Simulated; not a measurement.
The system is RuN.

```xyz
2
Lattice="0.0000 2.4474 2.4474 2.4474 0.0000 2.4474 2.4474 2.4474 0.0000" Properties=species:S:1:pos:R:3 pbc="T T T"
Ru    0.0000    0.0000    0.0000
N     1.2237    1.2237    1.2237
```

The cell comes from a database or a generator and needn't be the stable form of this composition.

A run of the program on this cell left the log below. Logs are shortened: lines on timing, memory, paths and dates and some standing lists are left out, and cuts for length are marked.

```text
Warning: RAYON_NUM_THREADS=2 ignored (pool sized by the plan → 2); use --threads N
Engine: dft, x86_64-unknown-linux-gnu
Pseudopotentials: kind: paw
Pseudopotential: Ru, paw, valence charge 16, recommended cutoff 420 eV (normal), Ru.paw
Pseudopotential: N, paw, valence charge 5, recommended cutoff 420 eV (normal), N.paw
Functional definition: PBE
  parameter kappa = 0.804
  parameter beta = 0.06672455060314922
  exchange = pbe_x(kappa = kappa, mu = beta*pi^2/3)
  correlation = pbe_c(beta = beta)
Crystal: 2 atoms, lattice volume = 29.320 Å³
Basis set: ecut = 420 eV, 537 PW (Γ), exchange–correlation on 48×48×48 points (8 copies of the dense FFT grid, shifted against one another)
Bands: 15, of which v1, the nominal top of the filled ones, is band 11 counted from 1 (10 counted from 0)
Symmetry: 24 space group operations
Space group: F-43m (ITA 216), of the structure as read, at distance tolerance 3.1e-5 Å
k-points: 35 of 729 (time reversal used)
Non-local potential: Ru, projectors of the file, l = 0: 3, l = 1: 2, l = 2: 2, l = 3: 1
Non-local potential: N, projectors of the file, l = 0: 2, l = 1: 2, l = 2: 1
PAW form: soft (Blöchl's): semilocal exchange-correlation on the pseudo side does not see the compensation charge
PAW one-centre angular grid: Ru, 590 points (default); XC on 64 Gauss nodes
PAW one-centre angular grid: N, 110 points (default); XC on 64 Gauss nodes
Initial density: superposition of atomic densities (neutral atoms: chi_scale 0, normalization atom), corrected by the library's trained network
Initial wavefunctions: pseudopotential atomic-orbital guess
Functional: x = pbe(κ = 0.804, μ = 0.2195149727645171), c = pbe(β = 0.06672455060314922)
SCF iter   1: F=—  HF=-6261.404570 eV  |F-HF|=—  |Δ(HF+E_count)|=         —  Δρ=9.55e-3  dr2=3.07e-2  ethr=1.77e-3  ⟨swp⟩=5.7  Hψ=2800  notcnv=0
preconditioner: auto → LDOS  [insulator: Δε(μ)=0.118 eV  Ē_g=9.326 eV  σ=0.050 eV  W_gap=0.52  n_scr=14 (ndim 8)  ℏωp=24.7 eV  f_vac=0.016  D(μ)=0.94/eV (n_scr^D=8)  ε∞_Penn≈8.0  β→1.0]
SCF iter   2: F=—  HF=-6261.403877 eV  |F-HF|=—  |Δ(HF+E_count)|=   6.93e-4  Δρ=6.46e-3  dr2=1.48e-2  ethr=1.46e-4  ⟨swp⟩=2.6  Hψ=1305  notcnv=0  defer=8
SCF iter   3: F=—  HF=-6261.401715 eV  |F-HF|=—  |Δ(HF+E_count)|=   2.16e-3  Δρ=6.75e-4  dr2=1.61e-4  ethr=7.04e-5  ⟨swp⟩=2.7  Hψ=751  notcnv=0  defer=8
SCF iter   4: F=—  HF=-6261.401741 eV  |F-HF|=—  |Δ(HF+E_count)|=   2.62e-5  Δρ=1.86e-4  dr2=7.13e-6  ethr=7.65e-7  ⟨swp⟩=2.0  Hψ=711  notcnv=0  defer=8
SCF iter   5: F=—  HF=-6261.401736 eV  |F-HF|=—  |Δ(HF+E_count)|=   5.26e-6  Δρ=4.66e-5  dr2=6.12e-7  ethr=3.40e-8  ⟨swp⟩=2.0  Hψ=880  notcnv=0  defer=8
SCF iter   6: F=-6261.401736 eV  HF=-6261.401736 eV  |F-HF|=1.70e-8  |Δ(HF+E_count)|=   1.14e-7  Δρ=1.13e-5  dr2=3.87e-8  ethr=4.76e-10  ⟨swp⟩=6.0  Hψ=2409  notcnv=0
SCF 1 converged in 6 iterations: F = -6261.401736 eV  dr2 = 3.87e-8
  greatest PAW one-centre occupation: 0.998 electrons in one spin orbital (limit 2), on the Ru atom at site 0 (counted from 0), in its partial waves of l = 0
SCF converged after 6 iterations
Free energy (F): -6261.401736 eV
Harris-Foulkes:  -6261.401736 eV  (|F-HF|=1.70e-8)
Internal energy: -6261.393053 eV  (E = F + TS)
E sigma→0 (E₀):  -6261.397394 eV
Entropy (-TS):   -0.008683 eV (-4.341 meV/atom)
Fermi energy:    11.995742 eV
--- Per-component energies (eV) ---
  E_band       = -214.472344
  E_kinetic    = 631.924895
  E_local      = -2046.487663  (includes V_loc(G=0)·N_el)
  E_nonlocal   = 390.631815
  E_hartree    = 678.937934
  E_xc         = -245.140605
  E_vxc        = -308.155501  (∫ρ·V_xc dr)
  E_paw        = -3587.515887  (= ΣΔE_a)
  E_vpaw       = -240.253191  (= ΣTr[D̂ρ^β])
  E_aug_tail   = -0.000089  (compensation charges beyond the density's cutoff)
  E_ewald      = -2083.743453
  E_smearing   = -0.008683  (= −TS)
  E_closure    = 0.000000  (closes the sum)
  Σ components = -6261.401736   (vs F -6261.401736, Δ=0.00e0)
--- Forces (eV/Å), atoms counted from 1 ---
  atom   1  Ru     0.00000000    -0.00000000     0.00000000
  atom   2  N      0.00000000     0.00000000     0.00000000
  max |Σ_I F_I| component: 2.59e-16 eV/Å
--- Stress (GPa, compression-positive) ---
      -34.502287       0.000000       0.000000
       -0.000000     -34.502287      -0.000000
        0.000000      -0.000000     -34.502287
  P = ⅓ Tr σ = -34.5023 GPa (-345.023 kbar)
--- Band table (eV; the first three rows and the last of 35) ---
  k-point 0: bands = ["-60.8518", "-30.8033", "-30.8033", "-30.8033", "-3.2296", "6.6282", "6.6282", "6.6282", "10.8064", "10.8064", "13.1394", "15.3994", "15.3994", "15.3994", "25.4221"]
  k-point 1: bands = ["-60.8511", "-30.8133", "-30.8049", "-30.8049", "-3.1495", "6.5357", "6.6996", "6.6996", "10.7670", "10.7670", "13.5446", "15.1211", "15.3288", "15.3288", "24.1366"]
  k-point 2: bands = ["-60.8494", "-30.8382", "-30.8087", "-30.8087", "-2.9499", "6.4371", "6.8700", "6.8700", "10.7385", "10.7385", "13.6339", "15.0655", "15.0655", "15.2991", "22.1206"]
  k-point 34: bands = ["-60.8441", "-30.8692", "-30.8511", "-30.8329", "-2.3929", "6.6629", "7.5483", "8.2327", "10.0932", "10.7722", "11.7552", "12.4935", "13.8008", "20.3595", "21.9763"]
```

Question: Write the input and the command behind it.

Answer: Single point with PBE, no spin polarisation. The files as run (others can give the same):

input.yaml
```yaml
crystal:
  lattice:
    - [0.0, 2.4474395, 2.4474395]
    - [2.4474395, 0.0, 2.4474395]
    - [2.4474395, 2.4474395, 0.0]
  atoms:
    - { symbol: Ru, position: [0.0, 0.0, 0.0] }
    - { symbol: "N", position: [0.25, 0.25, 0.25] }
hamiltonian:
  xc: pbe
  pseudopotentials: { kind: paw }
kpoints:
  mp_grid: { grid: [9, 9, 9] }
scf:
  occupations: { method: fermi_dirac, width: 0.05 }
output:
  forces: true
  stress: true
  eigenvalues: true
```

Potentials or basis: built-in PAW.
Launch:
```bash
$ dft run input.yaml --threads 2 --pin off --max-ram 5632MiB --backend cpu --events-out ev --progress --plain --runs-dir out
```

Caveat: the pressure on the cell as given is tens of GPa; the pressure holds a Pulay correction of +0.3 GPa for the finite cutoff.
